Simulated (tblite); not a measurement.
## Cd2SO: one setting at a time in tblite

Simulated with tblite 0.8.0. This is a test of settings. The cell was built from a prototype and was relaxed with r2SCAN in plane waves (unnamed code). It may be hypothetical. All runs are without spin polarisation.

It is trigonal, P3m1 (No. 156); conventional cell a = 3.859 Å, c = 6.353 Å, 20.49 Å³ an atom. O is surrounded by 4 Cd at 2.18–2.30 Å; S is surrounded by 4 Cd at 2.48–2.54 Å; Cd is surrounded by 1 O at 2.18 Å and 3 S at 2.48 Å; Cd is surrounded by 3 O at 2.30 Å and 1 S at 2.54 Å.

The base run uses GFN2-xTB on a cluster of 72 atoms.

```python
import json
from ase import Atoms
from ase.build import make_supercell
from ase.units import Bohr, GPa, Hartree
from tblite.interface import Calculator

atoms = Atoms(['O', 'S', 'Cd', 'Cd'],
              cell=[[3.85928673, 0.0, 0.0], [-1.92964336, 3.34224035, 0.0], [0.0, 0.0, 6.3534433]],
              scaled_positions=[[0.666666667, 0.333333333, 0.004930027], [0.333333333, 0.666666667, 0.491443642], [0.666666667, 0.333333333, 0.661357898], [0.333333333, 0.666666667, 0.092268433]],
              pbc=True)
cluster = make_supercell(atoms, [[3, 0, 0], [0, 3, 0], [0, 0, 2]])
calc = Calculator('GFN2-xTB', cluster.numbers, cluster.positions / Bohr, lattice=cluster.cell[:] / Bohr, periodic=cluster.pbc)
calc.set('temperature', 0.02 / Hartree)
calc.set('max-iter', 150)
res = calc.singlepoint()
levels = res.get('orbital-energies') * Hartree
nv = round(res.get('orbital-occupations').sum() / 2)
cells = len(cluster) // len(atoms)
out = {'energy_per_cell': res.get('energy') * Hartree / cells, 'homo': levels[nv - 1], 'lumo': levels[nv],
       'stress': (-res.get('virial') * Hartree / cluster.get_volume() / GPa).tolist(), 'charges': res.get('charges')[:len(atoms)].tolist(), 'electrons': 2 * nv / cells}
json.dump(out, open('results.json', 'w'))
for key, value in out.items():
    print(key, value)
```

Command: `python run.py`. It took 6.5 s on 1 thread of Arm Neoverse V1 (shared host), peak memory 0.11 GiB.

It converged with no gap at the points read and a pressure of 2.23 GPa (positive in compression). xTB was fitted to molecules, so gaps, charges and pressures of solids can be far off.

Each further run moved one setting: accuracy (scale of the thresholds); temperature (electronic temperature in eV); mixer-damping (damping of the charge mixer); cluster (size of the cluster in conventional cells). Changes are from the base run, which isn't itself converged in every setting; energies of another Hamiltonian, functional, basis or charge aren't compared, and those at a high electronic temperature are mostly its entropy term.

| setting | how it ended | gap change (eV) | energy change (meV/atom) | pressure change (GPa) | time (s) |
| --- | --- | --- | --- | --- | --- |
| accuracy = 10.0 | converged | 0.00 | 0.0 | 0.00 | 5.7 |
| temperature = 0.3 | converged | 0.00 | -32.5 | -0.02 | 6.2 |
| mixer-damping = 0.1 | converged | 0.00 | 0.0 | 0.00 | 6.7 |
| cluster = 1x1x1 (poor on purpose) | not converged | – | – | – | 1.1 |

accuracy = 10.0 changes nothing that matters here. mixer-damping = 0.1 changes nothing that matters here. With cluster = 1x1x1 the cycle ended unconverged.

The end of the log, shortened, for cluster = 1x1x1:

```
    142     -8.335702510135  -1.3478938E-04   4.7273288E-02
    143     -8.334548224683   1.1542855E-03   5.1529586E-02
    144     -8.334212168700   3.3605598E-04   5.2925163E-02
    145     -8.334801103028  -5.8893433E-04   5.0808942E-02
    146     -8.337548915100  -2.7478121E-03   3.8559595E-02
    147     -8.337732371491  -1.8345639E-04   3.5243893E-02
    148     -8.336375902443   1.3564690E-03   4.0357821E-02
    149     -8.335697151256   6.7875119E-04   4.4106146E-02
    150     -8.335491933139   2.0521812E-04   4.6129856E-02
------------------------------------------------------------
 total:                                   0.375 sec
tblite.exceptions.TBLiteRuntimeError: SCF not converged in 150 cycles
```

Spin-orbit coupling is left out.
